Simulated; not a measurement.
Relaxing lead (A15)

These are results of DFT, PBEsol, plane waves (420 eV) with PAW, scalar-relativistic, not measurements. The PAW files were generated under PBE, with cores re-solved for the functional.

k-point mesh 4×4×4, Fermi-Dirac smearing 0.1 eV, no spin polarisation. Cell and atoms relax.

Starting structure:

```
CELL_PARAMETERS angstrom
6.23724 0.00000 0.00000
0.00000 6.23724 0.00000
0.00000 0.00000 6.23724
ATOMIC_POSITIONS crystal
Pb 0.00000 0.00000 0.00000
Pb 0.50000 0.50000 0.50000
Pb 0.25000 0.00000 0.50000
Pb 0.75000 0.00000 0.50000
Pb 0.50000 0.25000 0.00000
Pb 0.50000 0.75000 0.00000
Pb 0.00000 0.50000 0.25000
Pb 0.00000 0.50000 0.75000
```

Q: The pressure at the start is 0.9 GPa. By how much does the volume change?

A: From 30.33 to 30.90 Å³ per atom, 1.9 %. The final cell has a = 6.276 Å.

Q: How much energy does the relaxation gain?

A: 1.5 meV per atom.

Path of the relaxation (the plane waves are chosen anew near the end, which can shift the energy a little):

```
step  E − E(final) (meV/atom)  V (Å³/atom)  P (GPa)  max force (eV/Å)
   0                     1.47       30.331     0.85             0.000
   1                     0.23       31.068    -0.25             0.000
   2                     0.07       30.898    -0.01             0.000
   3                     0.00       30.898    -0.01             0.000
```

The PBEsol relaxation behind this (8 atoms in its input) took 9.4 s of wall time on 4 threads of Arm Neoverse V1, with a peak memory of 0.75 GiB. Launch command: `dft run input.yaml --threads 4 --pin off --max-ram 8192MiB --backend cpu --events-out ev --progress --plain --runs-dir out`. The host was shared, so the time is rough. The program was a development build.
